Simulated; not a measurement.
**Forms of SnTe₃: one energy to predict**

These are results of DFT PBE, scalar-relativistic, plane waves, PAW, not measurements. All cells share a 420 eV cutoff and Γ-centred k meshes spaced about 0.3 Å⁻¹ or finer (0.25 for metals, 2π included). No spin polarisation.

All energies are static (0 K, no zero-point motion). Rows are sorted by volume; energies count from the lowest form computed. Coordination counts Te atoms around Sn (those within 1.25 times the shortest such distance or 1.15 times the sum of covalent radii).

```tsv
row	form	source	atoms	coordination	V (Å³/atom)	gap on mesh (eV)	ΔE (meV/atom)
1	R-3m	invented	4	Sn 6	32.1	0	?
2	P4/mmm	invented	4	Sn 4	32.3	0	51
3	P4/mmm	invented	4	Sn 6	32.9	0	0
4	Im-3m	invented	4	Sn 6	32.9	0	1
5	R-3m	invented	8	Sn 6	33.0	0	34
6	Pmmn	invented	8	Sn 4	34.4	0	80
```

The cell of row 1:

```cif
data_structure
_symmetry_space_group_name_H-M 'R-3m:H'
_symmetry_Int_Tables_number 166
_cell_length_a 4.4813
_cell_length_b 4.4813
_cell_length_c 22.1691
_cell_angle_alpha 90.000
_cell_angle_beta 90.000
_cell_angle_gamma 120.000
_cell_volume 385.56
loop_
_atom_site_label
_atom_site_type_symbol
_atom_site_symmetry_multiplicity
_atom_site_Wyckoff_symbol
_atom_site_fract_x
_atom_site_fract_y
_atom_site_fract_z
_atom_site_occupancy
Sn1 Sn 3 a 0.00000 0.00000 0.00000 1
Te1 Te 6 c 0.33333 0.66667 0.92078 1
Te2 Te 3 b 0.66667 0.33333 0.83333 1
```

Problem. How far above the lowest form does the open row lie?

Solution. 65 meV/atom, which puts it above row 2 and below row 6. Counting Te atoms around Sn, row 1 and the lowest form (row 3) both have Sn 6.

An observed structure of this formula, if there is one, may be missing.

The k mesh leaves some 4 meV/atom of noise in the energy of each metallic cell. Weakly bound directions are ill-defined at this level, which has no dispersion term (Pmmn), and this can change margins and order among such cells. Spin–orbit coupling, which can matter for Te, is left out. Cells relaxed within their symmetry can be saddle points. Some candidate types were left out of the draw beforehand, so a known form may be missing.

Wall time of the runs, where recorded: PBE cell relaxation (12 runs, 4 to 8 atoms), 9.7 s to 3.6 min each on one thread; PBE phonon run, 3.5 min on 3 threads. They ran on Intel Xeon 6975P-C (Granite Rapids). Launch command of the longest: `dft run input.yaml --threads 1 --pin off --max-ram 2560MiB --backend cpu --events-out ev --progress --plain --runs-dir out`. The times give a sense of scale, and aren't a controlled comparison. The hosts were shared, and the program was a development build.
